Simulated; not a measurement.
An input:

```yaml
crystal:
  lattice:
    - [0.0, 5.1097394532, 5.1097394532]
    - [5.1097394532, 0.0, 5.1097394532]
    - [5.1097394532, 5.1097394532, 0.0]
  atoms:
    - { symbol: Hg, position: [0.125, 0.125, 0.125] }
    - { symbol: Hg, position: [0.875, 0.875, 0.875] }
hamiltonian:
  xc: rpbe
  pseudopotentials:
    kind: paw
    paw:
      Hg: "pseudopotentials/Hg.paw"
basis:
  ecutwfc: 420
  fft_grid_basis: typed
kpoints:
  mp_grid: { grid: [9, 9, 9], shift: [0, 0, 0] }
magnetization:
  spin_polarized: false
scf:
  occupations: { method: fermi_dirac, width: 0.1 }
```

Output

```
Engine: dft, aarch64-unknown-linux-gnu
Pseudopotentials: kind: paw
Pseudopotential: Hg, paw, valence charge 20, recommended cutoff 420 eV (normal) 
Functional definition: RPBE
  parameter kappa = 0.804
  parameter beta = 0.06672455060314922
  exchange = rpbe_x(kappa = kappa, mu = beta*pi^2/3)
  correlation = pbe_c(beta = beta)
Crystal: 2 atoms, lattice volume = 266.825 Å³
Basis set: ecut = 420 eV, 5161 PW (Γ)
Bands: 24, of which v1, the nominal top of the filled ones, is band 20 counted from 1 (19 counted from 0)
Symmetry: 48 space group operations
Space group: Fd-3m (ITA 227), of the structure as read, at distance tolerance 6.4e-5 Å
k-points: 35 of 729
Non-local potential: Hg, projectors of the file, l = 0: 3, l = 1: 2, l = 2: 2, l = 3: 1
PAW form: soft (Blöchl's): semilocal exchange-correlation on the pseudo side does not see the compensation charge
PAW frozen core: Hg, regenerated for the run's functional, and the local potential with it (the file was generated under x = pbe(κ = 0.804, μ = 0.2195149727645171), c = pbe(β = 0.06672455060314922))
PAW one-centre angular grid: Hg, 590 points (default); XC on 64 Gauss nodes
Initial density: superposition of atomic densities (neutral atoms: chi_scale 0, normalization atom), corrected by the library's trained network
Initial wavefunctions: pseudopotential atomic-orbital guess
Functional: x = rpbe, c = pbe(β = 0.06672455060314922)
SCF iter   1: F=—  HF=-27656.606517 eV  |F-HF|=—  |Δ(HF+E_count)|=         —  Δρ=1.16e-3  dr2=5.94e-3  ethr=1.77e-3  ⟨swp⟩=5.7  Hψ=3517  notcnv=0
SCF iter   2: F=—  HF=-27656.606229 eV  |F-HF|=—  |Δ(HF+E_count)|=   2.88e-4  Δρ=3.88e-4  dr2=6.09e-4  ethr=1.49e-5  ⟨swp⟩=2.0  Hψ=1543  notcnv=0
SCF iter   3: F=—  HF=-27656.606441 eV  |F-HF|=—  |Δ(HF+E_count)|=   2.12e-4  Δρ=1.69e-4  dr2=1.07e-4  ethr=1.52e-6  ⟨swp⟩=3.0  Hψ=1260  notcnv=0
SCF iter   4: F=—  HF=-27656.606535 eV  |F-HF|=—  |Δ(HF+E_count)|=   9.39e-5  Δρ=2.99e-5  dr2=2.61e-6  ethr=2.67e-7  ⟨swp⟩=2.0  Hψ=1260  notcnv=0
SCF iter   5: F=—  HF=-27656.606444 eV  |F-HF|=—  |Δ(HF+E_count)|=   9.10e-5  Δρ=6.90e-6  dr2=9.56e-8  ethr=6.54e-9  ⟨swp⟩=2.0  Hψ=1260  notcnv=0
SCF iter   6: F=-27656.606444 eV  HF=-27656.606444 eV  |F-HF|=7.46e-10  |Δ(HF+E_count)|=   4.92e-8  Δρ=6.20e-7  dr2=1.15e-9  ethr=2.39e-10  ⟨swp⟩=1.0  Hψ=2453  notcnv=0
SCF 1 converged in 6 iterations: F = -27656.606444 eV  dr2 = 1.15e-9
SCF converged after 6 iterations
Free energy (F): -27656.606444 eV
Harris-Foulkes:  -27656.606444 eV  (|F-HF|=7.46e-10)
Internal energy: -27656.606444 eV  (E = F + TS)
E sigma→0 (E₀):  -27656.606444 eV
Fermi energy:    -0.793991 eV
--- Per-component energies (eV) ---
  E_band       = -1357.702716
  E_kinetic    = 1211.607965
  E_local      = -9927.357594  (includes V_loc(G=0)·N_el)
  E_nonlocal   = 144.620504
  E_hartree    = 4313.844325
  E_xc         = -441.046947
  E_vxc        = -522.400454  (∫ρ·V_xc dr)
  E_paw        = -19922.078154  (= ΣΔE_a)
  E_vpaw       = -891.867319  (= ΣTr[D̂ρ^β])
  E_aug_tail   = 0.001896  (compensation charges beyond the density's cutoff)
  E_ewald      = -3036.083652
  E_core_change = -0.114787  (= ΣΔE_core)
  E_smearing   = -0.000000  (= −TS)
  E_closure    = 0.000000  (closes the sum)
  Σ components = -27656.606444   (vs F -27656.606444, Δ=0.00e0)
```

Time and hardware: the run behind this (2 atoms in its input) took 3 s (wall time) on 2 threads (processor not recorded). The program was a development build.
